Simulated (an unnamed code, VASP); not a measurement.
## One calculation of ZnSe, two programs

```
Zn Se
1.0
     0.04645    2.84970    2.84970
     2.84970    0.04645    2.84970
     2.84970    2.84970    0.04645
Zn Se
1 1
Direct
  0.00138 0.00138 0.00138
  0.24862 0.24862 0.24862
```

Alike in both runs: task single point; functional PBEsol; k mesh 9 × 9 × 9; no spin polarisation.

|  | VASP | unnamed code |
| --- | --- | --- |
| version | VASP 6.6.1 | unnamed code |
| potentials or method | VASP PAW PBE potentials, release 64 (Zn, Se), cutoff 520 eV | scalar-relativistic, all-electron LAPW |
| occupations | gaussian, width 0.01 eV | fixed |

```csv
,VASP,unnamed code,unnamed code less VASP
gap on the k mesh at the Fermi level (eV),1.14,1.14,0.000
least direct gap on the mesh (eV),1.14,1.14,0.000
pressure (GPa),-0.3,-0.6,-0.34
largest component of the traceless stress (GPa),0.66,0.65,-0.004
```

The unnamed code ran all-electron here, so the differences hold the error of VASP's frozen core and of both bases.

Caveats: the PAW data sets were made with another functional, which shifts forces and pressure a little (VASP). Expect the measured gap to be larger: semilocal functionals such as PBEsol lack the derivative discontinuity.

Time and hardware:

- unnamed code: 11 s of wall time on 4 threads of an Intel Xeon Platinum 8488C (Sapphire Rapids), started by `dft run input.yaml --threads 4 --pin off --max-ram 8192MiB --backend cpu --events-out ev --progress --plain --runs-dir out`.

Each time is that of a single run on a shared host, so it is rough. A run may also have computed things that aren't shown. The unnamed code was a development build. These times show the scale of the cost.
